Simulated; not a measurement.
# FePO4 — ⁵⁷Fe Mössbauer parameters

Cell: a diffraction structure from the COD, ions relaxed with PBE at fixed cell.

```yaml
crystal:
  lattice:
    - [5.02700, 0.00000, 0.00000]
    - [-2.51350, 4.35351, 0.00000]
    - [0.00000, 0.00000, 11.23400]
  atoms:
    - { symbol: Fe, position: [0.45295, 0.00000, 0.33333] }
    - { symbol: Fe, position: [0.00000, 0.45295, 0.66667] }
    - { symbol: Fe, position: [0.54705, 0.54705, 0.00000] }
    - { symbol: P, position: [0.45125, 0.00000, 0.83333] }
    - { symbol: P, position: [0.00000, 0.45125, 0.16667] }
    - { symbol: P, position: [0.54875, 0.54875, 0.50000] }
    - { symbol: O, position: [0.41344, 0.32428, 0.39340] }
    - { symbol: O, position: [0.67572, 0.08916, 0.72673] }
    - { symbol: O, position: [0.91084, 0.58656, 0.06007] }
    - { symbol: O, position: [0.32428, 0.41344, 0.60660] }
    - { symbol: O, position: [0.08916, 0.67572, 0.27327] }
    - { symbol: O, position: [0.58656, 0.91084, 0.93993] }
    - { symbol: O, position: [0.40526, 0.26990, 0.87163] }
    - { symbol: O, position: [0.73010, 0.13536, 0.20496] }
    - { symbol: O, position: [0.86464, 0.59474, 0.53829] }
    - { symbol: O, position: [0.26990, 0.40526, 0.12837] }
    - { symbol: O, position: [0.13536, 0.73010, 0.79504] }
    - { symbol: O, position: [0.59474, 0.86464, 0.46171] }
```

Atom numbers follow the list; atoms alike are taken as one site, whose name carries the number of the first.

All values are calculated (DFT, PBE, plane waves and PAW, scalar-relativistic, collinear spin, 420 eV cutoff, Γ-centred 6×6×2 k-points, Fermi–Dirac smearing 0.02 eV), not measured. Start moments as typed (μB): 5 5 -5 0 0 0 0 0 0 0 0 0 0 0 0 0 0 0 by atom. The program fits them to the shells of the files, so those used differ somewhat.

Isomer shifts (against α-Fe) follow from the electron density at the nucleus, δ = α(ρ − ρ₀), with α = -0.366 mm s⁻¹ a₀³ and ρ₀ = 14904.00 a₀⁻³ from a line fitted to 10 measured compounds at this level of theory (rms miss 0.11 mm/s). ΔE_Q = ½eQV_zz(1 + η²/3)^½ with Q = 0.160 b for the 14.4 keV state. B_c is the Fermi-contact field along the atom's own moment; orbital and dipolar fields are not included.

Problem. Where do the absorption lines lie when the magnetic splitting is averaged out (above the ordering temperature, with the gradients of this state)?

Solution. Fe1 (2 atoms a cell): δ = 0.46, |ΔE_Q| = 0.44 mm/s, a doublet at 0.24 and 0.68 mm/s; Fe3 (1 atom a cell): δ = 0.47, |ΔE_Q| = 0.43 mm/s, a doublet at 0.25 and 0.68 mm/s. Sites whose lines lie closer than the usual line width (about 0.25 mm/s) merge into common lines in a spectrum.

Problem. And the six lines of Fe3 from the contact field alone, leaving the quadrupole term aside?

Solution. With |B_c| = 31.7 T and nuclear moments 0.090604 and -0.15532 μN the lines lie at -4.64, -2.49, -0.34, 1.27, 3.42, 5.57 mm/s, in the ratio 3:2:1:1:2:3 for a powder. High-spin Fe(III) in oxides shows about 50 T, so a measured sextet would be far wider.

The program didn't check the stability of this electronic state in full, so a lower one may lie near. With these PAW files V_zz is typically within 2 to 3 % of all-electron values, but misses above 10 % occur on Fe. The magnetic order is the one that the run reached from its start moments, not necessarily the measured one. Semilocal functionals underestimate the core's spin polarisation, so contact fields of ionic iron come out too small in magnitude.

The run behind this (18 atoms in its input) took 68 s on 4 threads of Intel Xeon Platinum 8259CL (Skylake/Cascade Lake), with a peak memory of 1.4 GiB. The command was `dft run input.yaml --threads 4 --pin off --max-ram 10240MiB --backend cpu --events-out ev --progress --plain --runs-dir out`. The host was shared with other jobs. The program was a development build.
